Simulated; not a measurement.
CrGe (rocksalt type), DFT, LDA, PAW with the program's default frozen-core files, scalar-relativistic, on 2 threads of Arm Neoverse V2 (shared host).

Command: `dft run input.yaml --threads 2 --pin off --max-ram 7168MiB --backend cpu --events-out ev --progress --plain --runs-dir out`

```yaml
crystal:
  lattice:
    - [0.0, 2.1940357436, 2.1940357436]
    - [2.1940357436, 0.0, 2.1940357436]
    - [2.1940357436, 2.1940357436, 0.0]
  atoms:
    - { symbol: Cr, position: [0.0, 0.0, 0.0], spin: 2.0 }
    - { symbol: Ge, position: [0.5, 0.5, 0.5] }
magnetization:
  spin_polarized: true
kpoints:
  mp_grid: { grid: [15, 15, 15] }
scf:
  occupations: { method: fermi_dirac, width: 0.1 }
hamiltonian:
  xc: lda
  pseudopotentials: { kind: paw }
output:
  forces: true
  stress: true
  eigenvalues: true
  write_density: true
  write_potential: true
  elf: true
  volumetric_format: npy
```

(1) How large is the problem that the program sets up?

(2) About how long does it take?

Results:

(1) 120 irreducible k-points, 411 plane waves at Γ, 19 bands.

(2) 4.9 s of wall time for 13 SCF iterations. Times on shared machines scatter by tens of per cent.
